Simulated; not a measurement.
# Calculated field gradients at the nuclei for Ti2O3 under strain

The cell is a COD entry, relaxed with PBE at fixed cell and then changed (z compressed by 1 %, ions relaxed).

```xyz
10
Lattice="2.5745 1.4864 4.5019 -2.5745 1.4864 4.5019 0.0000 -2.9728 4.5019" Properties=species:S:1:pos:R:3 pbc="T T T"
Ti    0.0000    0.0000   11.4305
Ti    0.0000    0.0000    8.8279
Ti    0.0000    0.0000    2.0751
Ti    0.0000    0.0000    4.6777
O    -0.9627   -1.4864    5.6273
O     1.7686   -0.0905    5.6273
O    -0.8059    1.5769    5.6273
O     0.9627    1.4864    7.8782
O    -1.7686    0.0905    7.8782
O     0.8059   -1.5769    7.8782
```

Sites (sets of like atoms) are named by element and the number of their first atom in this list.

Method: Kohn–Sham DFT, PBE, plane waves and PAW, scalar-relativistic, collinear spin, 420 eV cutoff, Γ-centred 9×9×9 k-points, Fermi–Dirac smearing 0.05 eV. Start moments as typed (μB): 1 on each Ti, none on the rest.

C_Q = eQV_zz/h, which is 24.18 MHz for Q = 1 b and V_zz = 10²¹ V/m²; η = (V_xx − V_yy)/V_zz. Directions are in the Cartesian axes of the cell vectors above, for the atom listed; none is given where the gradient is under 0.02 or η is above 0.95.

**Question.** Which values are expected at the nuclei?

**Answer.** 

```csv
site,first atom,first shell,V_zz (10²¹ V/m²),η,"direction of V_zz (x, y, z)"
Ti,1,6 O at 2.01–2.07 Å,-1.79,0.00,0.00 0.00 1.00
O,5,4 Ti at 2.01–2.07 Å,-2.71,0.11,0.00 0.77 0.64
```

An axis of threefold or higher order runs through Ti, so V_zz lies along it and η is zero.

The run finds no gap above 0.1 eV (a metal, or nearly one), so the gradients can move by 10 % or more with the k-mesh. Semilocal functionals can leave a metal where correlation in the d or f shell opens a gap in the real compound, and that would change the values at and beside Ti. The start moments die out, and the run ends without spin.

Cost: the run behind this (10 atoms in its input) took 52 s on 4 threads of Intel Xeon Platinum 8259CL (Skylake/Cascade Lake), with a peak memory of 1.2 GiB. Launch command: `dft run input.yaml --threads 4 --pin off --max-ram 8192MiB --backend cpu --events-out ev --progress --plain --runs-dir out`. The host was shared, so the time is rough. The program was a development build.
